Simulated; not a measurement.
# CaZn2Sb2: the cell at several levels of theory

One table from this session's results is given with a row withheld; the runs are named, their logs left out.

Program: an electronic-structure code. PAW datasets, plane waves, zero pressure. Note: simulated data, non-magnetic, for a generated structure that need not be the stable one.

## The cell

This is the cell as the run starts from it, not yet at rest; its lengths are not the crystal's.

The symmetry is P-3m1 (No. 164, trigonal); conventional cell a = 4.253 Å, c = 6.805 Å, 21.32 Å³ an atom. Around Ca lie 6 Sb at 2.95 Å; around Zn lie 4 Sb at 2.61–2.65 Å; around Sb lie 4 Zn at 2.61–2.65 Å and 3 Ca at 2.95 Å.

Structure file:

```
CELL_PARAMETERS angstrom
4.25328 0.00000 0.00000
-2.12664 3.68345 0.00000
0.00000 0.00000 6.80524
ATOMIC_POSITIONS crystal
Ca 0.00000 0.00000 0.00000
Zn 0.33333 0.66667 0.63000
Zn 0.66667 0.33333 0.37000
Sb 0.33333 0.66667 0.24000
Sb 0.66667 0.33333 0.76000
```

The first run:

input.yaml reads:

```yaml
crystal:
  lattice:
    - [4.2532776, 0.0, 0.0]
    - [-2.1266388, 3.6834464509, 0.0]
    - [0.0, 0.0, 6.80524416]
  atoms:
    - { symbol: Ca, position: [0.0, 0.0, 0.0] }
    - { symbol: Zn, position: [0.3333333333, 0.6666666667, 0.63] }
    - { symbol: Zn, position: [0.6666666667, 0.3333333333, 0.37] }
    - { symbol: Sb, position: [0.3333333333, 0.6666666667, 0.24] }
    - { symbol: Sb, position: [0.6666666667, 0.3333333333, 0.76] }
kpoints:
  mp_grid: { grid: [6, 6, 4] }
hamiltonian:
  xc: pbe
scf:
  occupations: { method: fermi_dirac, width: 0.02 }
relax:
  f_tol: 0.005
  cell: {}
```

Launch:

```
dft run input.yaml --threads 4 --pin off --max-ram 7372MiB --backend cpu --events-out ev --progress --plain --runs-dir out
```

Steps of the session up to this table: Relaxation with PBE; Relaxing with r2SCAN; Relaxation with PBEsol; LDA: cell and atoms.

One table of the session follows, with a row left open; its other results are not shown here.

```
 level  a (Å)  c (Å)  volume (Å³/atom)
   PBE      ?      ?                 ?
r2SCAN  4.441  7.460            25.483
PBEsol  4.424  7.308            24.767
   LDA  4.370  7.196            23.799
```

Estimate the missing values for PBE.

**Answer.** a (Å): 4.501; c (Å): 7.443; volume (Å³/atom): 26.119. In the column «a (Å)» it is the highest.

LDA gives the smallest cell and PBE the largest; they differ by 9.7 % in volume, a mean of 3.1 % in length.

Wall-clock times with 5 atoms in the input: PBEsol relaxation, 14 s; LDA relaxation, 18 s; PBE relaxation, 20 s; r2SCAN relaxation, 27 s. They ran on 4 threads of Arm Neoverse V1. This isn't a like-for-like benchmark. The hosts were shared, and the program was a development build.
